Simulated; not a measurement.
Theory: DFT PBE, scalar-relativistic, plane waves, PAW. Cutoff 420 eV, Γ-centred meshes of about 0.25 Å⁻¹ or finer for metals and 0.3 Å⁻¹ for insulators (2π included), Gaussian smearing. No spin polarisation.

Relaxed structures of Li₄ZrN₂, with energies over the first row. Coordination counts Li or Zr atoms around N (for each partner element, those within 1.25 times its shortest distance or 1.15 times the sum of covalent radii, where it is the nearest in units of that sum or under 1.3; a plus sign parts groups by distance over the sum of covalent radii; a slash parts the counts of unlike sites).

```csv
#,form,sites,V (Å³/atom),coordination,ΔE (meV/atom)
1,P-3m1,"Li 2d, 2d; Zr 1a; N 2d",12.2,N 7,0
2,R-3m,"Li 6c, 6c; Zr 3a; N 6c",15.7,N 3+3,10
3,P-6m2,"Li 2h, 2i; Zr 1a; N 2h",12.5,N 7,104
```

A further structure, relaxed alike:

```cif
data_structure
_symmetry_space_group_name_H-M 'Cm'
_symmetry_Int_Tables_number 8
_cell_length_a 11.3652
_cell_length_b 3.6159
_cell_length_c 5.0240
_cell_angle_alpha 90.000
_cell_angle_beta 112.763
_cell_angle_gamma 90.000
_cell_volume 190.38
loop_
_atom_site_label
_atom_site_type_symbol
_atom_site_symmetry_multiplicity
_atom_site_Wyckoff_symbol
_atom_site_fract_x
_atom_site_fract_y
_atom_site_fract_z
_atom_site_occupancy
Li1 Li 2 a 0.63041 0.50000 0.12145 1
Li2 Li 2 a 0.53224 0.50000 0.48562 1
Li3 Li 2 a 0.97121 0.50000 0.87811 1
Li4 Li 2 a 0.87381 0.50000 0.23890 1
Zr1 Zr 2 a 0.77516 0.00000 0.70262 1
N1 N 2 a 0.93340 0.00000 0.06317 1
N2 N 2 a 0.78378 0.50000 0.51014 1
```

Q: Place it among the others.

A: It falls between rows 2 and 3, 83 meV/atom above row 1, with space group Cm (No. 8) and 13.6 Å³/atom. Counting Li or Zr atoms around N, this cell has N 2+3/1+6 and row 1 has N 7. Around Li on its first site lie 2 N at 2.05–2.14 Å, 4 Li at 2.48–2.60 Å, 1 Li at 2.95 Å and 2 Zr at 3.28 Å; Li on its second site is surrounded by 1 N at 1.98 Å, 3 Li at 2.48–2.51 Å, 1 N at 2.81 Å, 3 Li at 2.95 Å and 2 Zr at 3.12 Å; Zr has 3 N at 2.00–2.07 Å, 2 Li at 2.74 Å, 6 Li at 3.07–3.28 Å, 6 Li at 3.46–3.76 Å and 2 Zr at 3.62 Å; around N on its first site lie 1 Li at 1.98 Å, 1 Zr at 2.00 Å and 5 Li at 2.14–2.23 Å; 3 more sites not described.

The k mesh leaves some 4 meV/atom of noise in the energy of each metallic cell. Trial moments fell under 0.15 μB along the way in P-3m1, R-3m and P-6m2; another start might hold them. With atoms moved at random, row 1, row 2 and the further cell came back. Row 3 had no clear such test and can be a saddle point.

Wall-clock times, where recorded: PBE single point (3 runs, 7 atoms), 2.9 to 7.1 s each on one thread; PBE cell relaxation (4 runs, 7 atoms), 27 to 97 s each on one thread; PBE phonon run, 2.9 min on 3 threads. They ran on AMD EPYC 9R45 (Zen 5). Launch command of the longest: `dft run input.yaml --threads 3 --pin off --max-ram 7680MiB --backend cpu --events-out ev --progress --plain --runs-dir out`. This isn't a like-for-like benchmark. The hosts were shared, so the times are rough. The program was a development build.
